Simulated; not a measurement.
**Zone-centre phonons of SiS₂ at 1.5 GPa: input and output**

Computed with an electronic-structure code, DFT PBE+D3(BJ), scalar-relativistic, plane waves, PAW.

Launched with:
```bash
dft run input.yaml --threads 1 --pin off --max-ram 2560MiB --backend cpu --events-out ev --progress --plain --runs-dir out
```

Input (bare energies are in eV):
```yaml
crystal:
  lattice:
    - [0.0, 2.9052, 2.9052]
    - [2.9052, 0.0, 2.9052]
    - [2.9052, 2.9052, 0.0]
  atoms:
    - { symbol: Si, position: [0.0, 0.0, 0.0] }
    - { symbol: S, position: [0.25, 0.25, 0.25] }
    - { symbol: S, position: [0.75, 0.75, 0.75] }
basis:
  ecutwfc: 420
kpoints:
  mp_grid: { grid: [12, 12, 12] }
hamiltonian:
  xc: pbe
  dispersion: d3bj
scf:
  occupations: { method: fermi_dirac, width: 0.15 }
output:
  eigenvalues: true
phonons:
  method: dfpt
  eigenvectors: true
```

The end of the output:
```
--- Phonons (Γ-DFPT): 2 representative perturbations + reference, on 163 of 1728 k-points (Σ response iterations 6) ---
  k mesh reduced under 8 symmetry operations, with k and −k counted as one. Each operation leaves every solved displacement unchanged or reverses it
  ASR residual: 7.202e-5 → 0.000e0 eV/Å²; symmetrization residual: 9.328e-7 eV/Å²
  pairwise dispersion correction: d3bj (s6 = 1.0, s8 = 0.7875, a1 = 0.4289, a2_bohr = 4.4407), with the weights of each atom's references fixed at the reference crystal's, and the forces and stress that the weights' published response gives ...
  ASR residual per site (eV/Å²): 7.06e-6 7.20e-5 7.20e-5
  Γ frequencies (cm⁻¹): 0.00 0.00 0.00 116.71 116.71 116.71 232.18 232.18 232.18
  non-analytic LO–TO correction: not included (Born effective charges unavailable; polar crystals: no LO–TO splitting at Γ)
```

Time: 30 s on 1 thread of Intel(R) Xeon(R) Platinum 8259CL CPU @ 2.50GHz (Skylake/Cascade Lake) (shared host), peak memory 0.74 GiB.

The cell is the ideal cubic fluorite prototype; whether it is the stable structure of this composition wasn't checked. In a metal, frequencies and elastic constants depend on the k mesh and the smearing, soft modes and shear constants most. A semilocal functional can close a gap that the real compound has.